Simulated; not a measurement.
These are results of DFT PBE, scalar-relativistic, plane waves, PAW, not measurements. Settings: cutoff 420 eV, Γ-centred meshes spaced at most about 0.3 Å⁻¹, and about 0.25 Å⁻¹ or finer for metals (2π included), Gaussian smearing. Spin is collinear in cells that carry moments; the others ran without spin or lost their moments.

All energies are static (0 K, no zero-point motion).

**Question.** Order these relaxed structures of TiTeW₃ by energy, lowest first, with the energy over the lowest of them.
A.
(no moments)
```
Ti Te W
1.0
     4.68372    0.00000    0.00000
     0.00000    4.68372    0.00000
     0.00000    0.00000    4.68372
Ti Te W
1 1 3
Direct
  0.50000 0.50000 0.50000
  0.00000 0.00000 0.00000
  0.00000 0.50000 0.50000
  0.50000 0.00000 0.50000
  0.50000 0.50000 0.00000
```

B.
(no moments)
```
Ti Te W
1.0
     4.60337    0.00000    0.00000
     0.00000    4.60337    0.00000
     0.00000    0.00000    4.83102
Ti Te W
1 1 3
Cartesian
  0.0000 0.0000 2.4155
  0.0000 0.0000 0.0000
  0.0000 2.3017 2.4155
  2.3017 0.0000 2.4155
  2.3017 2.3017 0.0000
```

C.
(no moments)
```
Ti Te W
1.0
     5.29752    0.00000    0.00000
    -2.64876    4.58778    0.00000
     0.00000    0.00000    5.28750
Ti Te W
1 1 3
Direct
  0.00000 0.00000 0.00000
  0.00000 0.00000 0.50000
  0.50000 0.00000 0.00000
  0.00000 0.50000 0.00000
  0.50000 0.50000 0.00000
```

D.
(parallel moments up to 0.6 μB)
```
Ti Te W
1.0
     4.84640    0.00000    0.00000
     0.00000    4.84640    0.00000
     0.00000    0.00000    4.84640
Ti Te W
1 1 3
Direct
  0.00000 0.00000 0.00000
  0.50000 0.50000 0.50000
  0.00000 0.50000 0.50000
  0.50000 0.00000 0.50000
  0.50000 0.50000 0.00000
```

**Answer.** C (0 meV/atom), A (321 meV/atom), B (572 meV/atom), D (725 meV/atom). Forms: C P6/mmm; A antiperovskite type, Pm-3m; B P4/mmm; D antiperovskite type, Pm-3m. Counting Ti or W atoms around Te (for each partner element, those within 1.25 times its shortest distance or 1.15 times the sum of covalent radii, where it is the nearest in units of that sum or under 1.3; a plus sign parts groups by distance over the sum of covalent radii): C has Te 2+12; A has Te 12; B has Te 2+12; D has Te 6. All come from invented guesses. Even the lowest of the cells shown lies +1.63 eV/atom against the elements.

These runs have no spin–orbit coupling, which can matter for Te and W. The magnetic state reached may not be the lowest. Cells relaxed within their symmetry can be saddle points. Some structure types and database cells were kept out of the candidates from the start, so a known form may be missing.
